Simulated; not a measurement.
**Relaxing CdRe3**

The calculation used an electronic-structure code, DFT PBE, scalar-relativistic, plane waves, PAW. Cutoff 420 eV, Γ-centred k mesh, Gaussian smearing, no spin polarisation in the final step.

This is the end of a relaxation of cell and atoms.

```
CELL_PARAMETERS angstrom
0.00000 3.16781 3.16781
3.16781 0.00000 3.16781
3.16781 3.16781 0.00000
ATOMIC_POSITIONS crystal
Cd 0.00000 0.00000 0.00000
Re 0.50000 0.50000 0.50000
Re 0.25000 0.25000 0.25000
Re 0.75000 0.75000 0.75000
```

Energies over the elements count from the elements' standard structures at the same level, with no empirical corrections.

Problem. What space group does it have?

Solution. Fm-3m (No. 225). Conventional cell: a = 6.336 Å. Around Cd lie 8 Re at 2.74 Å and 6 Re at 3.17 Å; around Re on Wyckoff site b (1 atom of the primitive cell) lie 8 Re at 2.74 Å and 6 Cd at 3.17 Å; Re on Wyckoff site c (2 atoms of the primitive cell) is coordinated by 4 Cd at 2.74 Å, 4 Re at 2.74 Å and 6 Re at 3.17 Å.

Problem. How far does it lie from the elements in energy?

Solution. 0.69 eV/atom.

Problem. Is it a metal?

Solution. Yes, bands cross the Fermi level on the 12×12×12 mesh.

The final run used a 12×12×12 mesh on its 4-atom cell and 0.10 eV smearing. For metals, differences of a few meV/atom aren't resolved. Spin–orbit coupling is left out. The cell came from a trial start, so CdRe3 may not exist in this structure.

Cost: 4 runs of about 0.42 core-minutes in all, on Intel Xeon 6975P-C (Granite Rapids) (shared hosts).